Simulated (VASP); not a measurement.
Write the native input for VASP 6.6.1 that does the following.

```yaml
Task: density of states
Functional: PBE
Potentials_or_basis: VASP PAW PBE potentials, release 64 (Yb)
Cutoff: 520 eV
k_mesh: 10 × 10 × 10
Occupations: fermi-dirac, width 0.05 eV
Spin: no spin polarisation
Dipole_correction: no
k_mesh_for_the_DOS: 15 × 15 × 15
Occupations_for_the_DOS: tetrahedron
Further_INCAR_settings: ALGO = Normal; EDIFF = 1e-06
```

The system is Yb.

```
CELL_PARAMETERS angstrom
3.38756 0.00000 0.00000
0.00000 3.38756 0.00000
0.00000 0.00000 3.38756
ATOMIC_POSITIONS crystal
Yb 0.00000 0.00000 0.00000
```

This isn't the form of Yb at room conditions, which is fcc.

One way to write it, as run:

POSCAR

```
Yb
1.0
    3.3875570615      0.0000000000      0.0000000000
    0.0000000000      3.3875570615      0.0000000000
    0.0000000000      0.0000000000      3.3875570615
Yb
1
Direct
    0.0000000000      0.0000000000      0.0000000000
```

INCAR.step1

```
PREC = Accurate ; ENCUT = 520
EDIFF = 1E-6 ; ISMEAR = -1
SIGMA = 0.05 ; LREAL = F
LASPH = T ; NELM = 60
ALGO = Normal ; ISIF = 2
LWAVE = F ; LCHARG = T
LMAXMIX = 6 ; GGA = PE
NBANDS = 18
```

KPOINTS.step1

```
Automatic mesh
0
Gamma
  10 10 10
```

INCAR.step2

```
PREC = Accurate ; ENCUT = 520
EDIFF = 1E-6 ; ISMEAR = -5
SIGMA = 0.05 ; LREAL = F
LASPH = T ; NELM = 60
ALGO = Normal ; ISIF = 2
LWAVE = F ; LCHARG = F
LMAXMIX = 6 ; GGA = PE
LORBIT = 11 ; NEDOS = 1001
ICHARG = 11
```

KPOINTS.step2

```
Automatic mesh
0
Gamma
  15 15 15
```

Potentials or basis: VASP PAW PBE potentials, release 64 (Yb).

Run with:

```bash
$ cat potpaw_PBE.64/Yb/POTCAR > POTCAR
$ cp INCAR.step1 INCAR
$ cp KPOINTS.step1 KPOINTS
$ mpirun -np 1 vasp_std > vasp.out
$ cp INCAR.step2 INCAR
$ cp KPOINTS.step2 KPOINTS
$ mpirun -np 1 vasp_std > vasp.out
```

It gave:

```
Valence electrons inside the program's atomic spheres : Yb 22.13
```

It took 91 s on 1 thread of AMD EPYC 9R45 (Zen 5), with other jobs on the host, peak memory 0.19 GiB.
